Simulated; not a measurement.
## Transmission past a defect: armchair SiC nanoribbon (N = 5, H edges), Fe in place of one C

Aim: how much does this defect scatter, and at which energies?

Main program and level: unnamed code; DFT PBE, plane waves, PAW; relaxation of a wire's period, in the first sound run; inputs show where later runs differ.

Report form: the programs' logs are mostly left out.

**1. Starting point**

The cell holds 14 atoms: 5 Si, 5 C and 4 H. Its edges and angles: a = 15.660 Å, b = 7.000 Å, c = 5.370 Å, α = 90.0°, β = 90.0°, γ = 90.0°. Vacuum lies along a and b. The structure's axis is c.

**2. Relaxation of atoms and period**

Band widths follow the bond lengths, so the wire is relaxed first. The atoms and the third cell vector are free; the box across stays fixed as vacuum. A Fermi-Dirac smearing is set since the result may be a metal. The pressure printed is a third of the stress's trace over the whole box, vacuum included; only the stress along the axis is relaxed.

input.yaml

```yaml
crystal:
  lattice:
    - [15.66, 0.0, 0.0]
    - [0.0, 7.0, 0.0]
    - [0.0, 0.0, 5.37]
  atoms:
    - { symbol: Si, position: [0.302027846, 0.5, 0.0] }
    - { symbol: Si, position: [0.500008111, 0.5, 0.0] }
    - { symbol: Si, position: [0.697988376, 0.5, 0.0] }
    - { symbol: C, position: [0.302027846, 0.5, 0.333333333] }
    - { symbol: C, position: [0.500008111, 0.5, 0.333333333] }
    - { symbol: C, position: [0.697988376, 0.5, 0.333333333] }
    - { symbol: H, position: [0.242854974, 0.5, 0.432960894] }
    - { symbol: H, position: [0.757161248, 0.5, 0.432960894] }
    - { symbol: Si, position: [0.401017979, 0.5, 0.5] }
    - { symbol: Si, position: [0.598998243, 0.5, 0.5] }
    - { symbol: C, position: [0.401017979, 0.5, 0.833333333] }
    - { symbol: C, position: [0.598998243, 0.5, 0.833333333] }
    - { symbol: H, position: [0.223499361, 0.5, 0.867783985] }
    - { symbol: H, position: [0.776516861, 0.5, 0.867783985] }
kpoints:
  mp_grid: { grid: [1, 1, 15] }
scf:
  occupations: { method: fermi_dirac, width: 0.05 }
hamiltonian:
  xc: pbe
relax:
  cell: { fix: [a, b, alpha, beta, gamma] }
  max_steps: 60
```

Run with:

```
$ dft run input.yaml --threads 4 --pin off --max-ram 16384MiB --backend cpu --events-out ev --progress --plain --runs-dir out
```

Run time: 19 s. Hardware: 4 threads of Arm Neoverse V2, shared host; peak memory 0.85 GiB; 72 s of CPU time.

The steps of the relaxation:

```csv
step,energy less that of the first step (eV),largest force component (eV/Å),pressure (GPa),volume (Å³)
1,0.0000,1.8757,0.13,588.66
2,-0.1735,0.7570,0.03,591.51
3,-0.2052,0.0614,0.12,592.11
4,-0.2055,0.0270,0.07,592.29
5,-0.2056,0.0021,0.09,592.26
6*,-0.2071,0.0025,0.09,592.26
```

Relaxation steps marked * repeat the geometry before them on a plane-wave basis chosen anew for their cell, so energy and pressure can jump there.

The run keeps the 4 symmetry operations that it works with, so distortions that break them were not tested.

```csv
cell as run,before,after,change
c (Å),5.370,5.403,+0.6 %
```

The atoms that moved most (Å, along periodic axes as changes of fractional coordinates times the final cell, across vacuum about the mean position):

```
atom      dx     dy      dz  length
 Si3  -0.060  0.000   0.041   0.073
 Si1   0.060  0.000   0.041   0.073
  H7  -0.010  0.000  -0.038   0.039
  H8   0.010  0.000  -0.038   0.039
  C4   0.025  0.000  -0.014   0.029
  C6  -0.025  0.000  -0.014   0.029
 H14   0.007  0.000   0.019   0.020
 H13  -0.007  0.000   0.019   0.020
```

The relaxed structure:

```cif
data_structure
_symmetry_space_group_name_H-M 'P 1'
_symmetry_Int_Tables_number 1
_cell_length_a 15.6600
_cell_length_b 7.0000
_cell_length_c 5.4028
_cell_angle_alpha 90.000
_cell_angle_beta 90.000
_cell_angle_gamma 90.000
_cell_volume 592.26
loop_
_atom_site_label
_atom_site_type_symbol
_atom_site_fract_x
_atom_site_fract_y
_atom_site_fract_z
_atom_site_occupancy
Si1 Si 0.30584 0.50000 0.00768 1
Si2 Si 0.50001 0.50000 0.00097 1
Si3 Si 0.69418 0.50000 0.00768 1
C4 C 0.30364 0.50000 0.33067 1
C5 C 0.50001 0.50000 0.33272 1
C6 C 0.69638 0.50000 0.33067 1
H7 H 0.24222 0.50000 0.42600 1
H8 H 0.75779 0.50000 0.42600 1
Si9 Si 0.40086 0.50000 0.49970 1
Si10 Si 0.59915 0.50000 0.49970 1
C11 C 0.40160 0.50000 0.83196 1
C12 C 0.59842 0.50000 0.83196 1
H13 H 0.22302 0.50000 0.87124 1
H14 H 0.77700 0.50000 0.87124 1
```

This step gave:

```
cell length along the wire : 5.403 Å
```

The cell's length comes to 5.403 Å with spin left out.

**3. The wire at its relaxed period**

This step: DFT PBE, plane waves, PAW; channels and complex bands of a perfect wire.

At the relaxed period the Bloch states of the perfect wire are found at each energy: those that move forward count the open channels, and those that decay describe how a disturbance dies away inside the wire itself. An energy step of 0.035 eV is under the 0.039 eV that the program asks for its thermal average at 300 K.

input.yaml

```yaml
crystal:
  lattice:
    - [15.66, 0.0, 0.0]
    - [0.0, 7.0, 0.0]
    - [0.0, 0.0, 5.4028416522]
  atoms:
    - { symbol: Si, position: [0.305839606, 0.5, 0.007676056] }
    - { symbol: Si, position: [0.500008111, 0.5, 0.000966042] }
    - { symbol: Si, position: [0.694176616, 0.5, 0.007676056] }
    - { symbol: C, position: [0.303635706, 0.5, 0.330669961] }
    - { symbol: C, position: [0.500008111, 0.5, 0.332718261] }
    - { symbol: C, position: [0.696380516, 0.5, 0.330669961] }
    - { symbol: H, position: [0.242224268, 0.5, 0.425996358] }
    - { symbol: H, position: [0.757791954, 0.5, 0.425996358] }
    - { symbol: Si, position: [0.400863003, 0.5, 0.499695736] }
    - { symbol: Si, position: [0.599153219, 0.5, 0.499695736] }
    - { symbol: C, position: [0.401598366, 0.5, 0.831961249] }
    - { symbol: C, position: [0.598417856, 0.5, 0.831961249] }
    - { symbol: H, position: [0.223021076, 0.5, 0.8712367] }
    - { symbol: H, position: [0.776995146, 0.5, 0.8712367] }
kpoints:
  mp_grid: { grid: [1, 1, 15] }
scf:
  occupations: { method: fermi_dirac, width: 0.05 }
hamiltonian:
  xc: pbe
output:
  transmission:
    e_range: [-1.26, 1.26]
    de: 0.035
    kmesh: [1, 1]
    reduced_basis: true
    leads: [[0, 0]]
basis:
  ecutwfc: "350 eV"
```

Run time: 3.4 min. Hardware: 4 threads; peak memory 1.5 GiB.

This step gave:

```
channels at the energy nearest the Fermi level, one spin        : 0
slowest decay in the lead at the energy nearest the Fermi level : 0.2155 Å⁻¹
band gap                                                        : 2.196 eV
```

Table of open channels of the lead, one spin by energy, zero at the Fermi level:

energy (eV), open channels of the lead, one spin and a bar:
```
    -1.26       1.00 ##############################
    -1.19       1.00 ##############################
    -1.12       1.00 ##############################
    -1.05       0.00 
    -0.98       0.00 
    -0.91       0.00 
    -0.84       0.00 
    -0.77       0.00 
    -0.70       0.00 
    -0.63       0.00 
    -0.59       0.00 
    -0.53       0.00 
    -0.46       0.00 
    -0.39       0.00 
    -0.32       0.00 
    -0.24       0.00 
    -0.17       0.00 
    -0.10       0.00 
    -0.04       0.00 
     0.00       0.00 
     0.04       0.00 
     0.10       0.00 
     0.17       0.00 
     0.24       0.00 
     0.32       0.00 
     0.39       0.00 
     0.46       0.00 
     0.53       0.00 
     0.59       0.00 
     0.63       0.00 
     0.70       0.00 
     0.77       0.00 
     0.84       0.00 
     0.91       0.00 
     0.98       0.00 
     1.05       0.00 
     1.12       1.00 ##############################
     1.19       1.00 ##############################
     1.26       1.00 ##############################
```

The slowest values at each energy, most degenerate partners merged, listed up to 1.5 1/Å. The Im kz of the slowest decaying states by energy, zero at the Fermi level:

```
energy (eV)  decay 1 (Å⁻¹)  decay 2 (Å⁻¹)  decay 3 (Å⁻¹)  decay 4 (Å⁻¹)
      -1.26          0.150          0.371          0.378          0.403
      -1.16          0.166          0.372          0.380          0.407
      -1.05         0.0767          0.179          0.373          0.381
      -0.94          0.130          0.189          0.373          0.382
      -0.84          0.164          0.198          0.373          0.383
      -0.77          0.182          0.203          0.373          0.383
      -0.67          0.203          0.208          0.373          0.383
      -0.56          0.213          0.220          0.372          0.383
      -0.46          0.216          0.234          0.371          0.383
      -0.35          0.217          0.244          0.369          0.382
      -0.24          0.218          0.253          0.368          0.381
      -0.14          0.218          0.259          0.366          0.380
      -0.04          0.216          0.263          0.364          0.378
       0.00          0.216          0.264          0.363          0.377
       0.04          0.215          0.264          0.362          0.376
       0.14          0.211          0.265          0.359          0.374
       0.24          0.207          0.262          0.356          0.372
       0.35          0.201          0.258          0.353          0.369
       0.46          0.194          0.250          0.349          0.360
       0.56          0.186          0.239          0.343          0.345
       0.67          0.176          0.224          0.323          0.340
       0.77          0.165          0.203          0.301          0.335
       0.84          0.155          0.184          0.284          0.332
       0.94          0.139          0.148          0.255          0.326
       1.05         0.0860          0.119          0.220          0.321
       1.16         0.0925          0.174          0.314          0.334
       1.26         0.0493          0.105          0.307          0.328
```

By hand: a barrier of this wire, of length L, would pass T ∝ exp(−2κL) at this energy; with κ = 0.215 Å⁻¹ one decade takes ln 10 / (2κ) = 5.34 Å.

At the computed energy nearest the Fermi level there are 0 channels a spin; the gap is 2.20 eV.

**4. Relaxing the junction**

This step: DFT PBE, plane waves, PAW; relaxation of a junction in a wire, ends held.

System of this step: armchair SiC nanoribbon (N = 5, H edges), Fe in place of one C. The cell holds 98 atoms: 35 Si, 34 C, 28 H and 1 Fe. Its edges and angles: a = 15.660 Å, b = 7.000 Å, c = 37.820 Å, α = 90.0°, β = 90.0°, γ = 90.0°. Regions: held atoms, 56 atoms (20 Si, 20 C and 16 H); free atoms, 42 atoms (15 Si, 14 C, 12 H and 1 Fe). Vacuum lies along a and b. The structure's axis is c.

42 atoms at the defect are free to relax, while 56 stay where the perfect wire has them, so that the ends still repeat as a lead. The cutoff is set under the files' recommended one to save time.

input.yaml

```yaml
crystal:
  lattice:
    - [15.66, 0.0, 0.0]
    - [0.0, 7.0, 0.0]
    - [0.0, 0.0, 37.8198915655]
  atoms:
    - { symbol: Si, position: [0.305839606, 0.5, 0.001096579] }
    - { symbol: Si, position: [0.500008111, 0.5, 0.000138006] }
    - { symbol: Si, position: [0.694176616, 0.5, 0.001096579] }
    - { symbol: C, position: [0.303635706, 0.5, 0.047238566] }
    - { symbol: C, position: [0.500008111, 0.5, 0.04753118] }
    - { symbol: C, position: [0.696380516, 0.5, 0.047238566] }
    - { symbol: H, position: [0.242224268, 0.5, 0.060856623] }
    - { symbol: H, position: [0.757791954, 0.5, 0.060856623] }
    - { symbol: Si, position: [0.400863003, 0.5, 0.071385105] }
    - { symbol: Si, position: [0.599153219, 0.5, 0.071385105] }
    - { symbol: C, position: [0.401598366, 0.5, 0.118851607] }
    - { symbol: C, position: [0.598417856, 0.5, 0.118851607] }
    - { symbol: H, position: [0.223021076, 0.5, 0.124462386] }
    - { symbol: H, position: [0.776995146, 0.5, 0.124462386] }
    - { symbol: Si, position: [0.305839606, 0.5, 0.143953722] }
    - { symbol: Si, position: [0.500008111, 0.5, 0.142995149] }
    - { symbol: Si, position: [0.694176616, 0.5, 0.143953722] }
    - { symbol: C, position: [0.303635706, 0.5, 0.190095709] }
    - { symbol: C, position: [0.500008111, 0.5, 0.190388323] }
    - { symbol: C, position: [0.696380516, 0.5, 0.190095709] }
    - { symbol: H, position: [0.242224268, 0.5, 0.203713765] }
    - { symbol: H, position: [0.757791954, 0.5, 0.203713765] }
    - { symbol: Si, position: [0.400863003, 0.5, 0.214242248] }
    - { symbol: Si, position: [0.599153219, 0.5, 0.214242248] }
    - { symbol: C, position: [0.401598366, 0.5, 0.26170875] }
    - { symbol: C, position: [0.598417856, 0.5, 0.26170875] }
    - { symbol: H, position: [0.223021076, 0.5, 0.267319529] }
    - { symbol: H, position: [0.776995146, 0.5, 0.267319529] }
    - { symbol: Si, position: [0.305839606, 0.5, 0.286810865] }
    - { symbol: Si, position: [0.500008111, 0.5, 0.285852292] }
[... 62 atom lines left out ...]
    - { symbol: Si, position: [0.400863003, 0.5, 0.928527962] }
    - { symbol: Si, position: [0.599153219, 0.5, 0.928527962] }
    - { symbol: C, position: [0.401598366, 0.5, 0.975994464] }
    - { symbol: C, position: [0.598417856, 0.5, 0.975994464] }
    - { symbol: H, position: [0.223021076, 0.5, 0.981605243] }
    - { symbol: H, position: [0.776995146, 0.5, 0.981605243] }
magnetization:
  spin_polarized: true
kpoints:
  mp_grid: { grid: [1, 1, 1] }
scf:
  occupations: { method: fermi_dirac, width: 0.1 }
hamiltonian:
  xc: pbe
relax:
  constraints:
    - { sites: [0, 1, 2, 3, 4, 5, 6, 7, 8, 9, 10, 11, 12, 13, 14, 15, 16, 17, 18, 19, 20, 21, 22, 23, 24, 25, 26, 27, 70, 71, 72, 73, 74, 75, 76, 77, 78, 79, 80, 81, 82, 83, 84, 85, 86, 87, 88, 89, 90, 91, 92, 93, 94, 95, 96, 97] }
  f_tol: 0.06
  max_steps: 35
basis:
  ecutwfc: "350 eV"
```

Run time: 9.8 min. Hardware: 4 threads; peak memory 4.6 GiB; 38 min of CPU time.

Relaxation path:

| step | energy less that of the first step (eV) | largest force component (eV/Å) |
| --- | --- | --- |
| 1 | 0.0000 | 9.2636 |
| 2 | -2.3757 | 4.6884 |
| 3 | -3.0712 | 1.2892 |
| 4 | -3.4469 | 0.4822 |
| 5 | -3.6120 | 0.2548 |
| 6 | -3.6909 | 0.3943 |
| 7 | -3.7128 | 0.2704 |
| 8 | -3.7343 | 0.1402 |
| 9 | -3.7350 | 0.1465 |
| 10 | -3.7399 | 0.0552 |
| 11 | -3.7399 | 0.0552 |

The atoms that moved most (Å):

| atom | dx | dy | dz | length |
| --- | --- | --- | --- | --- |
| Fe53 | -0.052 | 1.201 | -0.007 | 1.202 |
| Si58 | -0.014 | 0.593 | 0.030 | 0.594 |
| Si51 | -0.018 | 0.530 | -0.022 | 0.530 |
| Si57 | -0.002 | 0.456 | -0.005 | 0.456 |
| H63 | 0.056 | -0.331 | -0.102 | 0.350 |
| C61 | 0.011 | 0.285 | 0.023 | 0.286 |
| C54 | -0.038 | 0.247 | 0.011 | 0.250 |
| C47 | -0.016 | 0.230 | -0.012 | 0.231 |

This step gave:

```yaml
energy_at_zero_smearing: -35677.7148 eV
```

The largest force component on a free atom ends at 0.055 eV/Å, under the limit of 0.06. Fe ends nearest to Si at 2.13 Å, Si at 2.15 Å and Si at 2.16 Å. 3 atoms of the wire itself, hydrogen apart, moved by over 0.45 Å, up to 0.59 Å.

(Continued in part 2 of 2.)

[Logs are printed without paths, hosts, clocks, repeated set-up lines and the standing remarks that a program may print on its own settings, such as how far it seeks lower states.]

[Hosts, paths, dates, database ids (printed as entryN), source tags and the programs' standing remarks are cut or masked in the printed files.]
